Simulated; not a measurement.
Crystal: CuO.

```
CELL_PARAMETERS angstrom
3.17953 0.00000 0.00000
-1.58977 2.75356 0.00000
0.00000 0.00000 4.43149
ATOMIC_POSITIONS crystal
Cu 0.00000 0.00000 0.00000
Cu 0.00000 0.00000 0.50000
O 0.33333 0.66667 0.25000
O 0.66667 0.33333 0.75000
```

Measurements of this composition are mostly on another form, of space group No. 15.

Base run:

```yaml
Program: an electronic-structure code
Functional: LDA
Potentials_or_basis: built-in PAW
Cutoff: 420 eV
Density_cutoff: 1680 eV
k_mesh: 10 × 10 × 6
Occupations: fermi-dirac, width 0.05 eV
Spin: no spin polarisation
Hubbard_terms: Cu d U = 3 eV
```

Its results: band gap on the k mesh none (metal or under the smearing width); pressure -8.5 GPa.

Problem. The run is repeated on the same cell with these changes: hubbard terms from Cu d U = 3 eV to Cu d U = 1 eV. What comes out?

Solution. Band gap on the k mesh none (metal or under the smearing width); pressure -9.5 GPa.

Caveats: the run has no spin polarisation; U without spin polarisation on a metal has little footing; the PAW data sets come from PBE, with cores solved anew for the run's functional, which leaves a small shift of forces and pressure.

Not every run made on this cell is shown here.

Two timed runs behind this (inputs of 4 atoms) needed 6.9 s of wall time each, on 2 threads of Arm Neoverse V2. Launch command: `dft run input.yaml --threads 2 --pin off --max-ram 5632MiB --backend cpu --events-out ev --progress --plain --runs-dir out`. The hosts were shared, so the times are rough. The program was a development build.
